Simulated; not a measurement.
A free-standing Janus 1T monolayer of SrFBr at its r2SCAN geometry, run in a PAW code at 3 levels of theory. All values are calculated for a non-magnetic cell, which may be hypothetical.

The LDA input:
```yaml
crystal:
  lattice:
    - [4.1104012202, 0.0, 0.0]
    - [-2.0552006101, 3.5597118764, 0.0]
    - [0.0, 0.0, 30.241106392]
  atoms:
    - { symbol: Sr, position: [0.0, 0.0, 0.3083280538] }
    - { symbol: F, position: [0.3333333333, 0.6666666667, 0.3360386141] }
    - { symbol: Br, position: [0.6666666667, 0.3333333333, 0.2484578091] }
  periodic: [true, true, false]
kpoints:
  mp_grid: { grid: [12, 12, 1] }
  band_path:
    path: [[0.0, 0.0, 0.0], [0.5, 0.0, 0.0], [0.3333333333, 0.3333333333, 0.0]]
    npoints: 1
hamiltonian:
  xc: lda
scf:
  occupations: { method: fixed }
  n_extra_bands: 4
output:
  forces: true
  stress: true
  eigenvalues: true
  write_density: true
  write_potential: true
  elf: true
  volumetric_format: npy
```

Main results, then, where recorded, the levels near the gap in eV from the Fermi energy (columns number the bands from 0), one row a point of the path (Γ, M, K):
```
Crystal: 3 atoms, lattice volume = 442.483 Å³
Symmetry: 6 space group operations
Space group: P3m1 (ITA 156)
```
```
Basis set: ecut = 420 eV, 8597 PW (Γ)
Bands: 16, of which v1, the nominal top of the filled ones, is band 12 counted from 1 (11 counted from 0)
k-points: 19 of 144 (time reversal used)
Free energy (F): -6937.619210 eV
Fermi energy:    -6.626108 eV
--- Forces (eV/Å), atoms counted from 1 ---
  atom   1  Sr      0.00000      0.00000    -0.08335
  atom   2  F       0.00000      0.00000    -0.25667
  atom   3  Br      0.00000      0.00000      0.33846
--- 2D stress c σ (N/m, compression-positive) ---
       -1.790088       0.000000       0.000000
        0.000000      -1.790088       0.000000
        0.000000       0.000000       0.000000
  P = ½ c Tr σ = -1.7901 N/m
```
```tsv
band_7	band_8	band_9	band_10	band_11	band_12	band_13	band_14
-3.410	-3.172	-0.959	0.000	0.000	3.859	5.469	5.947
-3.182	-2.958	-1.335	-0.660	-0.349	5.124	5.968	6.951
-3.215	-2.992	-1.082	-0.899	-0.668	5.372	6.310	7.149
```

The LDA gap is direct at Γ: 3.86 eV.

HSE06. Against the first input these blocks differ (the band path and keys that only write files left aside):
```yaml
kpoints:
  mp_grid: { grid: [6, 6, 1] }
hamiltonian:
  xc: hse06
```

```
Basis set: ecut = 420 eV, 8597 PW (Γ)
Bands: 16, of which v1, the nominal top of the filled ones, is band 12 counted from 1 (11 counted from 0)
k-points: 7 of 36 (time reversal used)
Exchange kernel: α = 0.2500, screened, ω = 0.2079 Å⁻¹, Wigner–Seitz truncation, v(0) = 1046.8303 eV·Å³, q-mesh 6×6×1
hybrid outer 1: dexx = +6.725e-3 eV, tail = 1.62e-5 eV
hybrid outer 2: dexx = +2.259e-7 eV, tail = 6.20e-9 eV, Δε = 2.36e-3 eV, ΔF = 5.05e-3 eV/Å
Free energy (F): -7146.029062 eV
Fermi energy:    -7.169891 eV
--- Forces (eV/Å), atoms counted from 1 ---
  atom   1  Sr      0.00000      0.00000    -0.05025
  atom   2  F       0.00000      0.00000      0.03575
  atom   3  Br      0.00000      0.00000      0.01439
--- 2D stress c σ (N/m, compression-positive) ---
        0.075666       0.000000       0.000000
        0.000000       0.075666       0.000000
        0.000000       0.000000       0.000000
  P = ½ c Tr σ = 0.0757 N/m
```
```tsv
band_7	band_8	band_9	band_10	band_11	band_12	band_13	band_14
-4.105	-3.880	-0.980	0.000	0.000	4.830	6.030	6.820
-3.887	-3.685	-1.401	-0.685	-0.359	6.567	7.136	8.017
-3.908	-3.715	-1.127	-0.930	-0.686	6.805	7.572	8.743
```

HSE06 gives a direct gap of 4.83 eV at Γ. The mean stress, +0.1 N/m, is small, and the program warns that its thresholds are loose for a hybrid's stress.

Problem. Another run on the same cell gave
```
Basis set: ecut = 420 eV, 8597 PW (Γ)
Bands: 16, of which v1, the nominal top of the filled ones, is band 12 counted from 1 (11 counted from 0)
k-points: 7 of 36 (time reversal used)
hybrid outer 1: dexx = +9.267e-3 eV, tail = 1.85e-5 eV
hybrid outer 2: dexx = +5.188e-7 eV, tail = 9.48e-9 eV, Δε = 2.32e-3 eV, ΔF = 7.36e-3 eV/Å
hybrid outer 3: dexx = +1.943e-10 eV, tail = 7.26e-11 eV, Δε = 7.41e-5 eV, ΔF = 1.51e-4 eV/Å
Free energy (F): -7145.861739 eV
Fermi energy:    -7.551397 eV
--- Forces (eV/Å), atoms counted from 1 ---
  atom   1  Sr      0.00000      0.00000    -0.04869
  atom   2  F       0.00000      0.00000      0.03074
  atom   3  Br      0.00000      0.00000      0.01796
--- 2D stress c σ (N/m, compression-positive) ---
        0.048142       0.000000       0.000000
        0.000000       0.048142       0.000000
        0.000000       0.000000       0.000000
  P = ½ c Tr σ = 0.0481 N/m
```
```tsv
band_7	band_8	band_9	band_10	band_11	band_12	band_13	band_14
-4.144	-3.922	-0.997	0.000	0.000	5.500	6.462	7.333
-3.924	-3.724	-1.428	-0.698	-0.367	7.315	7.857	8.680
-3.946	-3.754	-1.150	-0.950	-0.699	7.554	8.311	9.501
```
Which level of theory and mesh gave it?

Solution. It is PBE0, judged by the exchange loop and the size of the gap (a near hybrid could fit too), on 6×6×1; the blocks that differ from the first input, but for the band path:
```yaml
kpoints:
  mp_grid: { grid: [6, 6, 1] }
hamiltonian:
  xc: pbe0
```
With PBE0 the gap is 5.50 eV and direct, at Γ. The mean stress, 0.0 N/m, is small, and the program warns that its thresholds are loose for a hybrid's stress.

The hybrids run on coarser meshes, which limits their stresses and small splittings of levels.

Totals of different functionals can't be compared.

The runs are scalar-relativistic, without spin-orbit coupling.

For some runs the program warns that the potential is rough where the density is thin, which bears on empty states near the vacuum.

Wall time of the runs with 3 atoms in the input: LDA single point, 5.8 s; PBE band structure, 7.8 s; PBE relaxation, 16 s; r2SCAN relaxation, 27 s; HSE06 single point, 2.2 min; PBE0 single point, 2.6 min. They ran on 4 threads of Intel Xeon Platinum 8375C (Ice Lake). Launch command: `dft run input.yaml --threads 4 --pin off --max-ram 5529MiB --backend cpu --events-out ev --progress --plain --runs-dir out`. The times give a sense of scale, and aren't a controlled comparison. The hosts were shared, so the times are rough. The program was a development build.
